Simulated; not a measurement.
**An O vacancy next to H started in the widest void in cubic perovskite SrTiO3, 40 atoms, charge +1**

All numbers come from an electronic-structure code (PAW, plane waves, no spin–orbit coupling) at the single k point (¼, ¼, ¼) without its symmetry partners. The atoms were relaxed with PBEsol in a fixed cell; other functionals are single points on those atoms unless said otherwise. The valence top and gap of the host come from its small cell on a dense mesh, with the band extrema sought between the mesh points, lined up by the mean potential, PBEsol gap 1.85 eV, HSE06 gap 3.37 eV, r²SCAN gap 2.29 eV. The charge correction uses an assumed dielectric constant of 300.

Cell: a = 7.783 Å, b = 7.783 Å, c = 7.783 Å, α = 90.00°, β = 90.00°, γ = 90.00°.

Nearest atoms after relaxation, from the placed atom (for vacancies from the middle of the vacant sites): Ti at 2.01 Å, Ti at 2.03 Å, Sr at 2.66 Å, O at 2.68 Å, O at 2.68 Å, O at 2.70 Å, O at 2.70 Å, O at 2.70 Å.

Chemical potentials μ are those of reference phases of the elements at zero temperature by the same functional (the usual solids, diamond for C, grey Sn, and the molecules H2, N2, O2, F2, Cl2, Br2 and S8).

```tsv
functional	E(defect) − E(host) − Σ nμ + q·E_VBM (eV)	monopole (eV)	alignment (eV)	formation energy at E_F = VBM (eV)	moment (μB)	wall time, shared host
PBEsol	2.09	0.01	-0.22	1.88	0 (no spin)	58 s on 7 threads of Neoverse-V2 (relaxation)
HSE06	1.17	0.01	-0.21	0.97	0 (no spin)	81 s on 7 threads of Neoverse-V2
r²SCAN	2.11	0.01	-0.22	1.90	0 (no spin)	14 s on 7 threads of Neoverse-V2
```

Task: How does the monopole term follow by hand for this cubic cell?

Result: q²·α·e²/(4πε₀)/(2εL) with the Madelung constant α = 2.837 and e²/4πε₀ = 14.40 eV·Å: 1 × 2.837 × 14.40 / (2 × 300 × 7.783) = 0.01 eV.

HSE06 one-electron levels near the gap (the ten most localised at most), from the host's valence top, not corrected for the charge's images:

| level (eV) | spin | filling | atoms sharing it | element of the atom with most weight |
| --- | --- | --- | --- | --- |
| -0.27 | both | 2.00 | 20.7 | spread |
| -0.25 | both | 2.00 | 21.1 | spread |

r²SCAN one-electron levels near the gap (the ten most localised at most), from the host's valence top, not corrected for the charge's images:

```
level (eV)  spin  filling  atoms sharing it  element of the atom with most weight
     -0.26  both     2.00              18.2                                spread
     -0.23  both     2.00              21.0                                spread
```

All elements are taken at their own reference at once; growth conditions shift these energies, within the limits that competing phases set.

The ideal cubic host may itself distort, and that gain is in these energies.

One k point and a cell of this size can leave errors of several tenths of an eV in such numbers.
